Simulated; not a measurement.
## Al3O2 (R-3m)

The calculation used an electronic-structure code, DFT PBE, scalar-relativistic, plane waves, PAW.

Cutoff 420 eV; k points 12×12×12 on the computed 5-atom cell (Γ-centred); Gaussian smearing, width 0.10 eV; no spin polarisation.

The structure is relaxed at this level of theory with its symmetry kept, and needn't be the ground state of this composition.

```cif
data_structure
_symmetry_space_group_name_H-M 'R-3m:H'
_symmetry_Int_Tables_number 166
_cell_length_a 4.2606
_cell_length_b 4.2606
_cell_length_c 14.8683
_cell_angle_alpha 90.000
_cell_angle_beta 90.000
_cell_angle_gamma 120.000
_cell_volume 233.74
loop_
_atom_site_label
_atom_site_type_symbol
_atom_site_symmetry_multiplicity
_atom_site_Wyckoff_symbol
_atom_site_fract_x
_atom_site_fract_y
_atom_site_fract_z
_atom_site_occupancy
Al1 Al 6 c 0.66667 0.33333 0.91766 1
Al2 Al 3 a 0.00000 0.00000 0.00000 1
O1 O 6 c 0.33333 0.66667 0.96130 1
```

```json
{"Space group": "R-3m (No. 166)", "Volume per atom": "15.58 Å³", "Formation energy from the elements' standard states (uncorrected)": "-0.542 eV/atom", "Kohn–Sham band gap": "none (metal)", "Density of states at the Fermi level": "5.0 states/eV per cell", "Orbital (Löwdin) character within 0.5 eV of the Fermi level": "Al 3p 61 %, O 2p 23 %, Al 3s 12 %", "Bader charge by site (e)": "Al (2 in the cell) 1.38, Al (1 in the cell) 0.49, O (2 in the cell) -1.62"}
```

Spin polarisation was left out, and a magnetic state may lie lower.

Another cell of Al3O2 relaxed alike, in P-3m1, lies 1.22 eV/atom lower, so this cell isn't the stable form at this level.

The cell was found from a structure generator's guess, not taken from experiment. Löwdin shares on free-atom orbitals overweight diffuse shells.

Wall times with 5 atoms in the input, where recorded: PBE cell relaxation (2 runs), 48 to 49 s each; PBE single point, 87 s. They ran on one thread of Intel Xeon 6975P-C (Granite Rapids). Launch command: `dft run input.yaml --threads 1 --pin off --max-ram 2560MiB --backend cpu --events-out ev --progress --plain --runs-dir out`. Each time covers all that its run computed. The hosts were shared, and the program was a development build.
